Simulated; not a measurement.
This KCu4I structure is the end of a relaxation. The cell was found from a structure generator's guess, not taken from experiment.

These are results of an electronic-structure code, DFT PBE, scalar-relativistic, plane waves, PAW, not measurements. Cutoff 420 eV, Γ-centred mesh, Gaussian smearing, no spin polarisation.

```
K Cu I
1.0
     4.79878    0.00000    0.00000
     0.00000    4.79878    0.00000
     0.00000    0.00000    6.06099
K Cu I
1 4 1
Direct
  0.50000 0.50000 0.00000
  0.74937 0.74937 0.50000
  0.25063 0.25063 0.50000
  0.25063 0.74937 0.50000
  0.74937 0.25063 0.50000
  0.00000 0.00000 0.00000
```

Energies over the elements count from the elements' standard structures at the same level, with no fitted energy shifts.

(1) What space group does it have?

(2) What is its formation energy per atom?

(3) Is it a metal?

## Answers

(1) P4/mmm (No. 123). Conventional cell: a = 4.799 Å, c = 6.061 Å. Around K lie 4 I at 3.39 Å and 8 Cu at 3.47 Å; around Cu lie 4 Cu at 2.39–2.41 Å, 4 Cu at 3.38–3.40 Å, 2 K at 3.47 Å and 2 I at 3.48 Å; around I lie 4 K at 3.39 Å and 8 Cu at 3.48 Å.

(2) +0.18 eV/atom. The separate elements lie lower, so it is unstable against them.

(3) Yes, bands cross the Fermi level on the 6×6×6 mesh.

The last run used a 6×6×6 mesh for its 6-atom cell and Gaussian smearing of 0.10 eV. These runs have no spin–orbit coupling, which can matter for I. No Hubbard U is applied to the 3d shell of Cu. The reference form of I is held partly by dispersion forces, which this level lacks. A structure relaxed within its symmetry needn't be a true minimum. Another cell of the same search, in Cm, lies 226 meV/atom lower, so this cell isn't the stable form at this level.

Cost: 3 of the runs behind this (PBE cell relaxation; inputs of 6 atoms) took 2 to 5.1 min of wall time each, on 1 to 4 threads of Arm Neoverse V1. Launch command of the longest: `dft run input.yaml --threads 4 --pin off --max-ram 10240MiB --backend cpu --events-out ev --progress --plain --runs-dir out`. The hosts were shared, and the program was a development build.
